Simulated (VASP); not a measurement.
# F₂: harmonic vibrations of a molecule

F₂, molecule in box, 2 atoms in the cell. PBE with D3(BJ), harmonic vibrations; PAW potentials F (PBE set).

## Input

INCAR.step1:
```
SYSTEM = F
  PREC = Accurate
  ENCUT = 600
  EDIFF = 1E-8
  ISMEAR = 0
  SIGMA = 0.01
  ISYM = 0
  LREAL = .FALSE.
  LASPH = .TRUE.
  NELM = 100
  ALGO = Normal
  LWAVE = .FALSE.
  LCHARG = .FALSE.
  GGA = PE
  IVDW = 12
  IBRION = 2
  NSW = 150
  ISIF = 2
  EDIFFG = -0.002
  POTIM = 0.5
```

INCAR.step2, as INCAR.step1 but for:
```
- IBRION = 2
- NSW = 150
- ISIF = 2
- EDIFFG = -0.002
- POTIM = 0.5
+ IBRION = 5
+ NFREE = 4
+ POTIM = 0.015
+ NSW = 1
```

KPOINTS:
```
k-points
0
Gamma
  1 1 1
```

POSCAR.step1:
```
F
1.0
   11.0000000000      0.0000000000      0.0000000000
    0.0000000000     10.0000000000      0.0000000000
    0.0000000000      0.0000000000     10.0000000000
F
2
Direct
    0.4481000000      0.5233400000      0.4739000000
    0.5542636400      0.4808600000      0.5329000000
```

Commands (each step's output is kept before the next begins):
```
cat potpaw_PBE.64/F/POTCAR > POTCAR
cp INCAR.step1 INCAR
cp POSCAR.step1 POSCAR
mpirun -np 4 vasp_gam > vasp.out
cp CONTCAR POSCAR
cp INCAR.step2 INCAR
mpirun -np 4 vasp_gam > vasp.out
```

## Result

- Vibrations (cm⁻¹; a negative value is imaginary): 998
- Zero-point energy (eV): 0.062
- Translations and rotations, which should read zero (cm⁻¹): -22, -11, 0, 7, 10
- Vibrational entropy at 298 K (meV/K): 0.004
- Displaced cells: 24
- Ionic steps, all stages: 42
- Electronic steps, all stages: 562

VASP 6.6.1 took 508 s on 4 cores (AMD EPYC 7R13 (Zen 3)), a shared host.
